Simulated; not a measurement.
# YbN (rocksalt): one cell under locks on the spin, part 2 of 2

Task: run YbN (rocksalt) at one cell with the spin set up in several ways. Cell and atoms stay fixed. The start comes from a prototype table, not from a measured structure.

DFT PBE+U (U_eff = 8 eV on Yb f), plane waves, PAW, no spin–orbit coupling unless a run says so. Earlier steps stand in the parts before.

## (6) Antiferromagnetic start, free

input.yaml reads:

```yaml
crystal:
  lattice:
    - [0.0, 2.39259873, 2.39259873]
    - [2.39259873, 0.0, 2.39259873]
    - [4.78519746, 4.78519746, 0.0]
  atoms:
    - { symbol: Yb, position: [0.5, 0.5, 0.25], spin: 1.0 }
    - { symbol: "N", position: [0.0, 0.0, 0.0] }
    - { symbol: Yb, position: [0.5, 0.5, 0.75], spin: -1.0 }
    - { symbol: "N", position: [0.0, 0.0, 0.5] }
basis:
  ecutwfc: 420
  ecutrho_ratio: 4
kpoints:
  mp_grid: { grid: [7, 7, 7] }
hamiltonian:
  xc: pbe
  hubbard:
    sites:
      - { site: 0, l: f, u_eff: 8.0, starting_ns: [{ spin: up, occupation_matrix: s0up }, { spin: down, occupation_matrix: s0down }] }
      - { site: 2, l: f, u_eff: 8.0, starting_ns: [{ spin: up, occupation_matrix: s2up }, { spin: down, occupation_matrix: s2down }] }
    occupation_matrices:
      s0up:
        matrix:
          - [0.97, 0.0, 0.0, 0.0, 0.0, 0.0, 0.0]
          - [0.0, 0.97, 0.0, 0.0, 0.0, 0.0, 0.0]
          - [0.0, 0.0, 0.97, 0.0, 0.0, 0.0, 0.0]
          - [0.0, 0.0, 0.0, 0.97, 0.0, 0.0, 0.0]
          - [0.0, 0.0, 0.0, 0.0, 0.97, 0.0, 0.0]
          - [0.0, 0.0, 0.0, 0.0, 0.0, 0.97, 0.0]
          - [0.0, 0.0, 0.0, 0.0, 0.0, 0.0, 0.97]
      s0down:
        matrix:
          - [0.64037, 0.18972, 0.1886, -0.00168, 0.05932, -0.25632, 0.2524]
          - [0.18972, 0.86081, -0.10855, 0.00097, -0.03414, 0.14753, -0.14527]
          - [0.1886, -0.10855, 0.86209, 0.00096, -0.03394, 0.14665, -0.14441]
          - [-0.00168, 0.00097, 0.00096, 0.96999, 0.0003, -0.00131, 0.00129]
          - [0.05932, -0.03414, -0.03394, 0.0003, 0.95932, 0.04613, -0.04542]
          - [-0.25632, 0.14753, 0.14665, -0.00131, 0.04613, 0.77069, 0.19627]
          - [0.2524, -0.14527, -0.14441, 0.00129, -0.04542, 0.19627, 0.77673]
      s2up:
        matrix:
          - [0.64037, 0.18972, 0.1886, -0.00168, 0.05932, -0.25632, 0.2524]
          - [0.18972, 0.86081, -0.10855, 0.00097, -0.03414, 0.14753, -0.14527]
          - [0.1886, -0.10855, 0.86209, 0.00096, -0.03394, 0.14665, -0.14441]
          - [-0.00168, 0.00097, 0.00096, 0.96999, 0.0003, -0.00131, 0.00129]
          - [0.05932, -0.03414, -0.03394, 0.0003, 0.95932, 0.04613, -0.04542]
          - [-0.25632, 0.14753, 0.14665, -0.00131, 0.04613, 0.77069, 0.19627]
          - [0.2524, -0.14527, -0.14441, 0.00129, -0.04542, 0.19627, 0.77673]
      s2down:
        matrix:
          - [0.97, 0.0, 0.0, 0.0, 0.0, 0.0, 0.0]
          - [0.0, 0.97, 0.0, 0.0, 0.0, 0.0, 0.0]
          - [0.0, 0.0, 0.97, 0.0, 0.0, 0.0, 0.0]
          - [0.0, 0.0, 0.0, 0.97, 0.0, 0.0, 0.0]
          - [0.0, 0.0, 0.0, 0.0, 0.97, 0.0, 0.0]
          - [0.0, 0.0, 0.0, 0.0, 0.0, 0.97, 0.0]
          - [0.0, 0.0, 0.0, 0.0, 0.0, 0.0, 0.97]
    ns_hold: { iters: 8 }
scf:
  occupations: { method: gaussian, width: 0.05 }
  lower_state_search: "off"
  max_iter: 150
output:
  forces: true
  stress: true
  eigenvalues: true
  populations: true
  hubbard: { sites: [{ site: 0, l: f }, { site: 2, l: f }] }
  write_density: true
  write_potential: true
  elf: true
  volumetric_format: npy
magnetization:
  spin_polarized: true
```

The typed matrices put 0.97 on the chosen orbitals and 0.02 on the others, and are held for 8 cycles.

Launch:

```
$ dft run input.yaml --threads 4 --pin off --max-ram 6144MiB --backend cpu --events-out ev --progress --plain --runs-dir out
```

Log, shortened:

```text
Warning: crystal.symmetry: narrowed to the stabiliser of the occupation matrices — unitary ops 12 → 2, anti-unitary 12 → 2; lowered by the specified shells (site 0, l: f), (site 2, l: f); largest admitted image defect 4.4e-16, smallest excluded 6.0e-3 — at a rounding scale rather than a [...]
Warning: RAYON_NUM_THREADS=4 ignored (pool sized by the plan → 4); use --threads N
Yb: projections on atomic orbitals take those of the free atom [Kr 4d10] 4f14 5s2 5p6 5d0 6s2, of charge +0.00 (hamiltonian.pseudopotentials.projection_atoms); the dataset's partial waves leave at most 1.5e-4 of an orbital's norm unspanned inside its sphere
N: projections on atomic orbitals take those of the free atom [He] 2s2 2p3, of charge +0.00 (hamiltonian.pseudopotentials.projection_atoms); the dataset's partial waves leave at most 9.3e-9 of an orbital's norm unspanned inside its sphere
[...]
Pseudopotentials: kind: paw
Pseudopotential: Yb, paw, valence charge 24, recommended cutoff 420 eV (normal), Yb.paw
[...]
  Yb0 f_4F dn     Tr n = 6.0080  λ = 0.020 0.998 0.998 0.998 0.998 0.998 0.998  [z3 0.35 (T1u 0.99) T1u(0.99)/A2u(1.00) | 6× z(x2-y2) 0.17 (T2u 0.50) T2u(0.50)/Eu(0.67)]
  specified occupation → Yb0 f_4F up: matrix, ‖Δ‖_F = 0.0731, Tr Δ = -0.1933, displaced = 0.0967, d_λ = 0.0731; orbital distance = 0.0000
  specified occupation → Yb0 f_4F dn: matrix, ‖Δ‖_F = 0.0686, Tr Δ = -0.1680, displaced = 0.0840, d_λ = 0.0686; orbital distance = 0.0009
  Yb2 f_4F: site group Oh (m-3m); on the run's cell D3d (-3m)
  Yb2 f_4F up     Tr n = 6.0080  λ = 0.020 0.998 0.998 0.998 0.998 0.998 0.998  [z3 0.35 (T1u 0.99) T1u(0.99)/A2u(1.00) | 6× z(x2-y2) 0.17 (T2u 0.50) T2u(0.50)/Eu(0.67)]
  Yb2 f_4F dn     Tr n = 6.9833  λ = 0.997 0.997 0.997 0.998 0.998 0.998 0.998  [7× z3 0.14 (T1u 0.43) T1u(0.43)/Eu(0.57)]
  specified occupation → Yb2 f_4F up: matrix, ‖Δ‖_F = 0.0686, Tr Δ = -0.1680, displaced = 0.0840, d_λ = 0.0686; orbital distance = 0.0009
  specified occupation → Yb2 f_4F dn: matrix, ‖Δ‖_F = 0.0731, Tr Δ = -0.1933, displaced = 0.0967, d_λ = 0.0731; orbital distance = 0.0000
  Tr n, λ and their labels are of the run-group-symmetrised matrices; stabiliser: 4 of 48 elements of G0×{1,Θ} (closed), max defect 2.0e-15 at τ = 3.8e-3
```

Wall time 15 s (4 threads of Arm Neoverse V1, shared host); peak memory 0.92 GiB.

End state: a gap on the mesh of 0.10 eV, pressure 0.9 GPa, moments in spheres Yb 0.99, -0.99 μB, largest force component 0.00 eV/Å, 2 symmetry operations imposed.

How the shells are filled (orbitals counted by the eigenvalues of the occupation matrices):

| shell | channel | electrons | over 0.8 | 0.2 to 0.8 | under 0.2 |
| --- | --- | --- | --- | --- | --- |
| Yb 4f (atom 1) | up | 6.98 | 7 | 0 | 0 |
| Yb 4f (atom 1) | down | 6.01 | 6 | 0 | 1 |
| Yb 4f (atom 3) | up | 6.01 | 6 | 0 | 1 |
| Yb 4f (atom 3) | down | 6.98 | 7 | 0 | 0 |

Spin moments on the atoms, as numbers (put along z; the direction is arbitrary without spin–orbit coupling):

| atom | x (μB) | y (μB) | z (μB) |
| --- | --- | --- | --- |
| Yb1 | 0.00 | 0.00 | 0.99 |
| Yb3 | 0.00 | 0.00 | -0.99 |

Density in a lattice plane of the grid's cell (edges 3.38 and 6.77 Å, at 0.000 of the third edge), which holds N.

Ten even steps from '0' (0.12 e/Å³) to '9' (3.49 e/Å³):
```
896200000025
343200000001
011100000000
000000000000
000000000000
000000000000
000000000111
310000000234
852000000269
995100000159
896200000025
343200000001
011100000000
000000000000
000000000000
000000000000
000000000111
310000000234
852000000269
995100000159
```
Columns run along the first of these edges and rows up along the second, over one cell in 12 and 20 even steps from the bottom left corner. Atoms in the plane (fractional): N at (0.00, 0.00), N at (1.00, 0.50).

ELF in the same plane.

Values, 12 rows by 6 columns:
```
0.78 0.79 0.68 0.12 0.13 0.68
0.53 0.68 0.53 0.12 0.05 0.13
0.11 0.12 0.12 0.10 0.12 0.12
0.53 0.13 0.05 0.12 0.53 0.68
0.78 0.68 0.13 0.12 0.68 0.79
0.00 0.78 0.53 0.11 0.53 0.78
0.78 0.79 0.68 0.12 0.13 0.68
0.53 0.68 0.53 0.12 0.05 0.13
0.11 0.12 0.12 0.10 0.12 0.12
0.53 0.13 0.05 0.12 0.53 0.68
0.78 0.68 0.13 0.12 0.68 0.79
0.00 0.78 0.53 0.11 0.53 0.78
```
Columns run along the first of these edges and rows up along the second, over one cell in 6 and 12 even steps from the bottom left corner. Atoms in the plane (fractional): N at (0.00, 0.00), N at (1.00, 0.50).

Both are smooth fields of the valence electrons: close to the nuclei they are not physical.

Spin density (up less down) in a lattice plane of the grid's cell (edges 3.38 and 6.77 Å, at 0.000 of the third edge), which holds N.

Values in e/Å³, 12 rows by 6 columns:
```
0.00 0.00 0.00 0.00 0.00 0.00
0.00 0.00 0.00 0.00 0.00 0.00
0.00 0.00 0.00 0.00 0.00 0.00
0.00 0.00 0.00 0.00 0.00 0.00
0.00 0.00 0.00 0.00 0.00 0.00
0.00 0.00 0.00 0.00 0.00 0.00
0.00 0.00 0.00 0.00 0.00 0.00
0.00 0.00 0.00 0.00 0.00 0.00
0.00 0.00 0.00 0.00 0.00 0.00
0.00 0.00 0.00 0.00 0.00 0.00
0.00 0.00 0.00 0.00 0.00 0.00
0.00 0.00 0.00 0.00 0.00 0.00
```
Columns run along the first of these edges and rows up along the second, over one cell in 6 and 12 even steps from the bottom left corner. Atoms in the plane (fractional): N at (0.00, 0.00), N at (1.00, 0.50).

Outside the cores ELF peaks at 0.83 in the shell around N, 0.7 Å from N.

ELF in the plane through atom 1 (Yb) and two of its nearest N neighbours, 7.2 Å on a side, that atom in the middle and its first bond to the right.

Ten even steps from ' ' (0.02) to '@' (0.81):
```
  ......::..............::..............::........
....--**##**--  ..++##%%@@@@%%==....--**##**--  ..
..--%%@@@@@@%%==..**@@@@##@@@@**..--%%@@@@@@%%--..
::++@@@@##@@@@++::##@@++  ++@@##::++@@@@##@@@@++::
..--%%@@@@@@%%==..##@@@@##%%@@##..==%%@@@@@@%%--..
..  --**##**==....++%%@@@@@@%%++....--**##**--....
........::..............::..............::........
..==##@@@@@@%%++....--**##**--  ..++%%@@@@@@%%==..
..**@@%%##@@@@##..--%%@@@@@@%%--..##@@%%##@@@@**..
::##@@++  ==@@##::++@@@@##@@@@++::##@@==  ++@@##::
..**@@@@##%%@@##..--%%@@@@@@%%--..##@@@@##%%@@**..
..==%%@@@@@@%%++..  --**##**--....++%%@@@@@@##==..
........::..............::..............::........
....--**##**--....++%%@@@@@@%%++....==**##**--  ..
..--%%@@@@@@%%==..##@@%%##@@@@##..==%%@@@@@@%%--..
::++@@@@##@@@@++::##@@++  ++@@##::++@@@@##@@@@++::
..--%%@@@@@@%%--..**@@@@##@@@@**..==%%@@@@@@%%--..
..  --**##**--....==%%@@@@%%##++..  --**##**--....
........::..............::..............::......  
```
Atoms in the plane (Å from the middle): Yb (2.4, -2.4), Yb (2.4, 2.4), Yb (0.0, 0.0), N (2.4, 0.0), Yb (-2.4, -2.4), N (0.0, -2.4), Yb (-2.4, 2.4), N (0.0, 2.4), N (-2.4, 0.0).

## (7) Ferrimagnetic site moments held

input.yaml reads:

```yaml
crystal:
  lattice:
    - [0.0, 2.39259873, 2.39259873]
    - [2.39259873, 0.0, 2.39259873]
    - [4.78519746, 4.78519746, 0.0]
  atoms:
    - { symbol: Yb, position: [0.5, 0.5, 0.25], spin: 0.99 }
    - { symbol: "N", position: [0.0, 0.0, 0.0] }
    - { symbol: Yb, position: [0.5, 0.5, 0.75], spin: -0.5 }
    - { symbol: "N", position: [0.0, 0.0, 0.5] }
basis:
  ecutwfc: 420
  ecutrho_ratio: 4
kpoints:
  mp_grid: { grid: [7, 7, 7] }
hamiltonian:
  xc: pbe
  hubbard:
    sites: [{ site: 0, l: f, u_eff: 8.0 }, { site: 2, l: f, u_eff: 8.0 }]
scf:
  occupations: { method: gaussian, width: 0.05 }
  lower_state_search: "off"
  max_iter: 150
output:
  forces: true
  stress: true
  eigenvalues: true
  populations: true
  hubbard: { sites: [{ site: 0, l: f }, { site: 2, l: f }] }
magnetization:
  spin_polarized: true
  spin_locking: { lock_spins: true }
```

The lock stays on to the end, so the result is a constrained state.

Launch:

```
$ dft run input.yaml --threads 4 --pin off --max-ram 6144MiB --backend cpu --events-out ev --progress --plain --runs-dir out
```

Log, shortened:

```text
Warning: output.stress: scf.convergence.dr2_threshold = 1e-7 eV (the SCF's general default) is looser than the 4e-10 eV advised for a printed stress (1e-10 eV for each atom of the cell: 4). What an SCF threshold leaves in a stress goes as its square root, and in the free energy as the [...]
Warning: output.stress: the lock of the moments that magnetization.spin_locking holds to the close lets an SCF meet its threshold on dr2 anywhere within the lock's freeze window, and the stress can move with the moments there: no threshold on dr2 bounds that. The window is the square root [...]
Warning: RAYON_NUM_THREADS=4 ignored (pool sized by the plan → 4); use --threads N
Yb: projections on atomic orbitals take those of the free atom [Kr 4d10] 4f14 5s2 5p6 5d0 6s2, of charge +0.00 (hamiltonian.pseudopotentials.projection_atoms); the dataset's partial waves leave at most 1.5e-4 of an orbital's norm unspanned inside its sphere
N: projections on atomic orbitals take those of the free atom [He] 2s2 2p3, of charge +0.00 (hamiltonian.pseudopotentials.projection_atoms); the dataset's partial waves leave at most 9.3e-9 of an orbital's norm unspanned inside its sphere
[...]
        4.632276       0.984764      -0.984764
        0.984764       4.632276      -0.984764
       -0.984764      -0.984764       4.632276
  P = ⅓ Tr σ = 4.6323 GPa (46.323 kbar)
--- Band table (eV; the first three rows and the last of 88) ---
[...]
Occupation matrices written to <dir>
--- Löwdin populations: 4 sites ---
  site symbol       q [e]    m [muB]
     0     Yb     23.4608     0.9836
     1      N      5.4317    -0.0622
     2     Yb     23.6022    -0.4581
     3      N      5.4317    -0.0622
  spilling = 0.001270 (of n_electrons = 58.000000)
--- Occupation matrices: 2 shells (run DFT+U table (all-electron-ortho-atomic); ε = 4.77e-3) ---
  Yb0 f_4F: site group D3d (-3m)
  Yb0 f_4F up     Tr n = 6.9840  λ = 0.997 0.997 0.997 0.998 0.998 0.998 0.998  [7× z3 0.14 (T1u 0.43) Eu(0.57)]
  Yb0 f_4F dn     Tr n = 6.1727  λ = 0.593 0.593 0.995 0.998 0.998 0.998 0.998  [2× z3 0.32 (T1u 0.97) Eu(1.00) | 5× xyz 0.20 (T2u 0.59) A2u(0.40)]
  Yb2 f_4F: site group D3d (-3m)
  Yb2 f_4F up     Tr n = 6.5325  λ = 0.779 0.779 0.988 0.996 0.997 0.997 0.997  [2× z3 0.33 (T1u 0.99) Eu(1.00) | z3 0.33 (T1u 1.00) A2u(1.00) | 4× xyz 0.25 (T2u 0.74) Eu(0.50)]
  Yb2 f_4F dn     Tr n = 6.9786  λ = 0.995 0.995 0.995 0.998 0.998 0.998 0.998  [7× z3 0.14 (T1u 0.43) Eu(0.57)]
  Tr n, λ and their labels are of the run-group-symmetrised matrices; stabiliser: 12 of 24 elements of G0×{1,Θ} (closed), max defect 5.2e-15 at τ = 1.0e-3
```

Run time: 17 s. Hardware: 4 threads of Arm Neoverse V1, shared host; peak memory 0.54 GiB.

Result: no gap, pressure 4.6 GPa, moments in spheres Yb 0.98, -0.51; N -0.06 μB, largest force component 0.34 eV/Å, 12 symmetry operations imposed.

How the shells are filled (orbitals counted by the eigenvalues of the occupation matrices):

| shell | channel | electrons | over 0.8 | 0.2 to 0.8 | under 0.2 |
| --- | --- | --- | --- | --- | --- |
| Yb 4f (atom 1) | up | 6.98 | 7 | 0 | 0 |
| Yb 4f (atom 1) | down | 6.17 | 5 | 2 | 0 |
| Yb 4f (atom 3) | up | 6.53 | 5 | 2 | 0 |
| Yb 4f (atom 3) | down | 6.98 | 7 | 0 | 0 |

Spin moments on the atoms, as numbers (put along z; the direction is arbitrary without spin–orbit coupling):

| atom | x (μB) | y (μB) | z (μB) |
| --- | --- | --- | --- |
| Yb1 | 0.00 | 0.00 | 0.98 |
| N2 | 0.00 | 0.00 | -0.06 |
| Yb3 | 0.00 | 0.00 | -0.51 |
| N4 | 0.00 | 0.00 | -0.06 |

## (8) All runs side by side

What follows sums up all 2 parts.

Energies count from the lowest free state and have the smearing extrapolated to zero; for held moments they are taken at the target, with the constraint's term.

| start | energy (meV/atom) | gap (eV) | pressure (GPa) | largest moment (μB) | SCF cycles | time |
| --- | --- | --- | --- | --- | --- | --- |
| antiferromagnetic start, free | 0.0 | 0.10 | 0.9 | 0.99 | 17 | 15 s |
| ferromagnetic start, free, natural orbitals of the symmetric run filled by rank | 0.3 | 0.06 | 0.9 | 0.99 | 23 | 31 s |
| total moment locked at zero, no site moments, 0.00 μB per cell [held] | 498.0 | metal | 9.6 | 0.00 | 10 | 2.7 s |
| ferromagnetic start, free, symmetry kept, no search | 498.0 | metal | 9.6 | 0.00 | 23 | 7.9 s |
| no spin polarisation | 498.0 | metal | 9.6 | 0.00 | 12 | 2.8 s |
| ferrimagnetic site moments held [held] | 673.9 | metal | 4.6 | 0.98 | 68 | 17 s |

The 3 free runs end at 2 energies more than 1 meV/atom apart (states closer than that can still differ), spread over 498 meV/atom; the lowest came from «antiferromagnetic start, free» and 1 more start. The plain start from atoms with symmetry kept ends 498 meV/atom above the lowest. Without spin polarisation the energy is 498 meV/atom higher. The cheapest of the held states, «total moment locked at zero, no site moments, 0.00 μB per cell», lies +498 meV/atom from the lowest free state; part of that can come from another filling of the orbitals. The lowest state found need not be the ground state, and the geometry wasn't relaxed for any of them. Spin–orbit coupling is left out.
